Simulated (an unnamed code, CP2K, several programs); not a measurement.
Energy against volume for SrZn₂As₂, CaAl2Si2 type, at fixed shape and fractional coordinates, computed by several methods (PBE and r2SCAN, where shown, with plane waves in the unnamed code); the cell shown is that of r2SCAN. With free coordinates or axes held, a curve is too stiff, and on another method's shape its minimum isn't the method's own volume. The symmetry is P-3m1 (No. 164, trigonal); a = 4.216 Å, c = 7.267 Å in the conventional setting, 22.37 Å³ an atom. Sr has 6 As at 3.14 Å; Zn has 4 As at 2.54–2.59 Å; As has 4 Zn at 2.54–2.59 Å and 3 Sr at 3.14 Å. Simulation only: spin-unpolarised, and no claim that this is the phase found in nature. Energies count from each curve's lowest point; fits are third-order Birch-Murnaghan.

Space group P-3m1 (No. 164). a = 4.216 Å, b = 4.216 Å, c = 7.267 Å, α = 90.00°, β = 90.00°, γ = 120.00°
```csv
atom,site,symmetry,x,y,z
Sr,1a,-3m.,0.0000,0.0000,0.0000
Zn,2d,3m.,0.3333,0.6667,0.6284
As,2d,3m.,0.3333,0.6667,0.2721
```

light PBE (260 eV and a coarse mesh), on the shape of the cell shown:
```tsv
V (Å³/atom)	E (meV/atom)
20.580	48.36
21.474	22.26
22.369	0.00
23.264	3.12
24.159	13.56
25.054	27.98
```
The points scatter about the fit by more than 0.3 meV an atom, since at so low a cutoff the number of plane waves jumps with the volume, so no fit is quoted.

PBE, on the shape of its own relaxed cell:
```
V (Å³/atom)  E (meV/atom)
     21.562         16.17
     22.251          3.78
     22.939          0.00
     23.627          3.52
     24.315         13.25
```
V₀ = 22.93 Å³ an atom and B₀ = 57 GPa.

r2SCAN, on the shape of its own relaxed cell:
```
V (Å³/atom)  E (meV/atom)
     21.027         17.90
     21.698          4.20
     22.369          0.00
     23.040          3.87
     23.711         14.61
```
V₀ = 22.37 Å³ an atom and B₀ = 64 GPa.

PBE/SZV (CP2K), on the shape of the cell shown:
```
V (Å³/atom)  E (meV/atom)
     19.685        250.15
     21.027        112.87
     22.369         35.81
     23.711          1.90
     25.054          0.00
```
V₀ = 24.47 Å³ an atom and B₀ = 57 GPa. The lowest point lies at an end of the range, so the fit is barely bracketed.

**Question.** PBE/DZVP (CP2K), on the shape of the cell shown, gives
```tsv
V (Å³/atom)	E (meV/atom)
19.685	128.70
21.027	43.09
22.369	4.80
23.711	0.00
25.054	20.35
```
What equilibrium volume and bulk modulus follow?

**Answer.** V₀ = 23.24 Å³ an atom and B₀ = 57 GPa.

Wall times with 5 atoms in the input, where recorded: PBE single point in the unnamed code (11 runs), 1 to 4.5 s each; r2SCAN single point in the unnamed code (5 runs), 6.9 to 7.3 s each. They ran on 2 threads of Intel Xeon Platinum 8375C (Ice Lake). The times give a sense of scale. The hosts were shared, so the times are rough. The unnamed code was a development build.
